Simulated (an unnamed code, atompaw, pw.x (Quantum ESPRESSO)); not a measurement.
**pw.x on bcc Zr: one setting changed**

Potential: PAW, atompaw 4.2.0.5, PBE; core [Ar] 3d10, reference 4s2 4p6 4d2 5s2 5p0; waves: 4s (bound): rc 2.25 bohr; 5s (bound): rc 1.60 bohr; 4p (bound): rc 1.80 bohr; 5p (bound, empty): rc 2.50 bohr; 4d (bound): rc 2.20 bohr; 4d channel at 0.25 Ry: rc 2.20 bohr; local part: bessel scheme, radius 1.80 bohr; core correction: smooth core density matched at 1.95 bohr; augmentation: besselshape compensation charge, radius 2.10 bohr; PAW radius 2.50 bohr; waves and projectors: custom polynom gramschmidtortho.

The reference run (k-mesh 13³, cutoffs 50/500 Ry, Fermi–Dirac 0.01 Ry, mixing_beta 0.4, conv_thr 1e-9, no spin) gives -0.07 GPa at 23.074 Å³/atom, where all-electron LAPW gives -0.34 GPa. This run, with its own iteration cap, changes electron_maxstep to 4, a wrong or extreme entry chosen on purpose.

```
&control
  calculation='scf', prefix='x', pseudo_dir='./', outdir='./tmp', tstress=.true., disk_io='none'
/
&system
  ibrav=0, nat=1, ntyp=1, ecutwfc=50, ecutrho=500, nbnd=14,
  occupations='smearing', smearing='fd', degauss=0.01
/
&electrons
  conv_thr=1e-09, mixing_beta=0.4, electron_maxstep=4
/
ATOMIC_SPECIES
Zr 1.0 Zr.UPF
CELL_PARAMETERS angstrom
  -1.79344322 1.79344322 1.79344322
  1.79344322 -1.79344322 1.79344322
  1.79344322 1.79344322 -1.79344322
ATOMIC_POSITIONS crystal
Zr 0.0000 0.0000 0.0000
K_POINTS automatic
13 13 13 0 0 0
```

```bash
pw.x < Zr.scf.in > Zr.scf.out
```

How does the run end?

It does not reach self-consistency within its iteration cap.

```
Message from routine setup:
     using ibrav=0 with symmetry is DISCOURAGED, use correct ibrav instead
     lattice parameter (alat)  =       5.8701  a.u.
     unit-cell volume          =     155.7111 (a.u.)^3
     number of electrons       =        12.00
     number of Kohn-Sham states=           14
     kinetic-energy cutoff     =      50.0000  Ry
     charge density cutoff     =     500.0000  Ry
     scf convergence threshold =      1.0E-09
     Exchange-correlation= SLA PW PBX PBC
     number of k points=    84  Fermi-Dirac smearing, width (Ry)=  0.0100
     iteration #  1     ecut=    50.00 Ry     beta= 0.40
     total energy              =    -307.20969040 Ry
     estimated scf accuracy    <       0.01830454 Ry
     iteration #  2     ecut=    50.00 Ry     beta= 0.40
     total energy              =    -307.21060745 Ry
     estimated scf accuracy    <       0.00154385 Ry
     iteration #  3     ecut=    50.00 Ry     beta= 0.40
     total energy              =    -307.21100040 Ry
     estimated scf accuracy    <       0.00011892 Ry
     iteration #  4     ecut=    50.00 Ry     beta= 0.40
     total energy              =    -307.21101282 Ry
     estimated scf accuracy    <       0.00000462 Ry
     convergence NOT achieved after   4 iterations: stopping
     Message from routine punch:
     Nothing written, as per user request (disk_io='none')
```

The run took about 15 s on one core of a shared host (Intel(R) Xeon(R) Platinum 8259CL CPU @ 2.50GHz, 96 threads, 755 GiB, load 55).

The version of Quantum ESPRESSO was 7.5.
